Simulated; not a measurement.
# YIr2Si2 (ThCr2Si2 type): a single-point run

The task is a single-point run on YIr2Si2 (ThCr2Si2 type). The structure is shown as the input types it.

Method: Kohn-Sham DFT, with the functional, basis and potentials that each input names (as first typed).

2 further runs of the same task are left out: 2 that didn't finish.

## 1. The starting structure

It takes space group I4/mmm (No. 139, tetragonal). The conventional cell has a = 4.081 Å, b = 4.081 Å, c = 9.975 Å, α = 90.00°, β = 90.00°, γ = 90.00°. Y (site symmetry 4/mmm) has 8 Si at 3.13 Å and 8 Ir at 3.22 Å as nearest neighbours. Ir (site symmetry -4m2) is surrounded by 4 Si at 2.41 Å. Around Si (site symmetry 4mm) lie 4 Ir at 2.41 Å and 1 Si at 2.43 Å and 4 Y at 3.13 Å.

As a file:

```cif
data_structure
_symmetry_space_group_name_H-M 'I4/mmm'
_symmetry_Int_Tables_number 139
_cell_length_a 4.0808
_cell_length_b 4.0808
_cell_length_c 9.9750
_cell_angle_alpha 90.000
_cell_angle_beta 90.000
_cell_angle_gamma 90.000
_cell_volume 166.12
loop_
_atom_site_label
_atom_site_type_symbol
_atom_site_symmetry_multiplicity
_atom_site_Wyckoff_symbol
_atom_site_fract_x
_atom_site_fract_y
_atom_site_fract_z
_atom_site_occupancy
Y1 Y 2 a 0.00000 0.00000 0.00000 1
Ir1 Ir 4 d 0.00000 0.50000 0.25000 1
Si1 Si 4 e 0.00000 0.00000 0.37840 1
```

## 2. The calculation

input.yaml reads:

```yaml
crystal:
  lattice:
    - [-2.0404133846, 2.0404133846, 4.9874973216]
    - [2.0404133846, -2.0404133846, 4.9874973216]
    - [2.0404133846, 2.0404133846, -4.9874973216]
  atoms:
    - { symbol: "Y", position: [0.0, 0.0, 0.0] }
    - { symbol: Ir, position: [0.75, 0.25, 0.5] }
    - { symbol: Ir, position: [0.25, 0.75, 0.5] }
    - { symbol: Si, position: [0.3784011143, 0.3784011143, 0.0] }
    - { symbol: Si, position: [0.6215988857, 0.6215988857, 0.0] }
basis:
  ecutwfc: 420
  ecutrho_ratio: 4
kpoints:
  mp_grid: { grid: [10, 10, 10] }
hamiltonian:
  xc: pbe
  hubbard: { sites: [{ species: "Y", l: d, u_eff: 40.0 }] }
scf:
  occupations: { method: gaussian, width: 0.05 }
  max_iter: 100
output:
  forces: true
  stress: true
```

Command:

```console
> dft run input.yaml --threads 4 --pin off --max-ram 7168MiB --backend cpu --events-out ev --progress --plain --runs-dir out
```

**Question.** How will this run end, and is anything wrong with its input?

The program finished normally, with warnings (filled band counts differ across k points). It gives a pressure of 40 GPa, which is large; a structure far from rest gives such values too, whatever the setting.

The suspect setting: hamiltonian.hubbard.sites is [{species: Y, l: d, u_eff: 40.0}]. The U is far outside the few eV that correlated shells need; it reshapes the shell's occupations.

The test: delete hamiltonian.hubbard.sites.

Of two timed runs behind this (inputs of 5 atoms), the shorter took 7.4 s of wall time and the longer 31 s, on 4 threads of Arm Neoverse V2. Among them: PBE single point, 31 s. The hosts were shared with other jobs. The program was a development build.
